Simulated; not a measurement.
## Relaxing niobium (diamond)

The calculation used DFT, RPBE, plane waves (420 eV) with PAW, scalar-relativistic. The PAW files were generated under PBE, with cores re-solved for the functional.

k-point mesh 9×9×9, Fermi-Dirac smearing 0.1 eV, no spin polarisation. Cell and atoms relax.

Starting structure:

```
Nb
1.0
     0.00000    2.89513    2.89513
     2.89513    0.00000    2.89513
     2.89513    2.89513    0.00000
Nb
2
Direct
  0.12500 0.12500 0.12500
  0.87500 0.87500 0.87500
```

What cell does the relaxation end in?

Fd-3m with a = 5.969 Å; 26.58 Å³ per atom against 24.27 at the start (9.5 %).

How much energy does the relaxation gain?

43.8 meV per atom.

Path of the relaxation (the plane waves are chosen anew near the end, which can shift the energy a little):

```json
{"step": "0", "E − E(final) (meV/atom)": "43.75", "V (Å³/atom)": "24.266", "P (GPa)": "6.56", "max force (eV/Å)": "0.000"}
{"step": "1", "E − E(final) (meV/atom)": "0.50", "V (Å³/atom)": "26.709", "P (GPa)": "-0.32", "max force (eV/Å)": "0.000"}
{"step": "2", "E − E(final) (meV/atom)": "0.34", "V (Å³/atom)": "26.584", "P (GPa)": "-0.04", "max force (eV/Å)": "0.000"}
{"step": "3", "E − E(final) (meV/atom)": "0.00", "V (Å³/atom)": "26.584", "P (GPa)": "-0.04", "max force (eV/Å)": "0.000"}
```

Timing: the RPBE relaxation behind this (2 atoms in its input) needed 4.2 s on 2 threads of Intel Xeon Platinum 8488C (Sapphire Rapids). Launch command: `dft run input.yaml --threads 2 --pin off --max-ram 5120MiB --backend cpu --events-out ev --progress --plain --runs-dir out`. The host was shared, and the program was a development build.
